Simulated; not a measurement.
## Two states of NaTiF2

```
CELL_PARAMETERS angstrom
1.55299 2.63707 -0.00107
-1.55842 2.64020 0.00695
-1.57246 0.88782 6.19572
ATOMIC_POSITIONS crystal
Ti 0.00180 0.99760 0.00303
Na 0.47828 0.98728 0.51647
F 0.23116 0.45742 0.81215
F 0.72958 0.57244 0.18379
```

The numbers come from plane-wave PAW DFT: PBE, with U_eff = 6.64 eV on Ti d (all-electron-ortho-atomic projectors), 420 eV, 7×7×3 Γ-centred k points, fermi-dirac occupations (width 0.1 eV). Nothing was relaxed.

State A: Ti1 up (collinear spin). State B: no moments (no spin polarisation).

Task: Which state is lower, and how do they differ?

Result: State A is lower by 367.6 meV an atom at zero smearing; in free energy at this smearing B lies +366.7 meV an atom from A.

| state | free energy (meV/atom) | largest moment in a small sphere (μB) | net moment (μB/cell) | gap on mesh (eV) | pressure (GPa) | largest force (eV/Å) |
| --- | --- | --- | --- | --- | --- | --- |
| A | 0.0 | 1.34 | 2.15 | metal | 27.7 | 1.00 |
| B | 366.7 | 0.00 | 0.00 | metal | 25.4 | 1.21 |

Origin: a cell with some sites substituted, so it need not be a known compound. Caveats: the k mesh is coarse if the cell is a metal; atoms or cell far from equilibrium; odd electron count without spin polarisation, so a magnetic state may lie lower.

Of two timed runs behind this (inputs of 4 atoms), the shorter took 31 s of wall time and the longer 33 s, on one thread (processor not recorded). The program was a development build.
